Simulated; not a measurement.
Computed with DFT PBE, scalar-relativistic, plane waves, PAW. Settings: cutoff 420 eV, Γ-centred meshes spaced at most about 0.3 Å⁻¹, and about 0.25 Å⁻¹ or finer for metals (2π included), Gaussian smearing. No spin polarisation.

These are static total energies at zero pressure.

Task: Order these relaxed structures of Ga₂Ge₂Se₃ by energy, lowest first, with the energy over the lowest of them.
A.

```
CELL_PARAMETERS angstrom
3.92147 0.00000 0.00000
-1.96073 3.39609 0.00000
0.00000 0.00000 13.68547
ATOMIC_POSITIONS crystal
Ga 0.33333 0.66667 0.40028
Ga 0.00000 0.00000 0.11282
Ge 0.00000 0.00000 0.73587
Ge 0.33333 0.66667 0.79200
Se 0.66667 0.33333 0.48072
Se 0.33333 0.66667 0.22653
Se 0.66667 0.33333 0.02179
```

B.

```
CELL_PARAMETERS angstrom
-4.37003 4.37003 4.37003
4.37003 -4.37003 4.37003
4.37003 4.37003 -4.37003
ATOMIC_POSITIONS crystal
Ga 0.37777 0.37777 0.37777
Ga 0.50000 0.00000 0.12223
Ga 0.12223 0.50000 0.00000
Ga 0.00000 0.12223 0.50000
Ge 0.00000 0.57700 0.50000
Ge 0.92300 0.92300 0.92300
Ge 0.50000 0.00000 0.57700
Ge 0.57700 0.50000 0.00000
Se 0.39020 0.64020 0.75000
Se 0.85980 0.25000 0.10980
Se 0.25000 0.10980 0.85980
Se 0.10980 0.85980 0.25000
Se 0.64020 0.75000 0.39020
Se 0.75000 0.39020 0.64020
```

Result: A (0 meV/atom), B (133 meV/atom). Forms: A P3m1; B I2_13. Counting Ge or Se atoms around Ga (for each partner element, those within 1.25 times its shortest distance or 1.15 times the sum of covalent radii, where it is the nearest in units of that sum or under 1.3; a plus sign parts groups by distance over the sum of covalent radii; a slash parts the counts of unlike sites): A has Ga 4/6; B has Ga 3+3. A holds Ge–Ge nets (shortest 2.39 Å); in B the shortest Ge–Ge distance is 3.76 Å. Both come from invented guesses.

No dispersion correction is applied, so the spacing and binding between layers, chains or molecules are poorly described (P3m1), and this can change margins and order among such cells. Cells relaxed within their symmetry can be saddle points. Some types were kept out of the candidates beforehand, so the set may lack a known form.
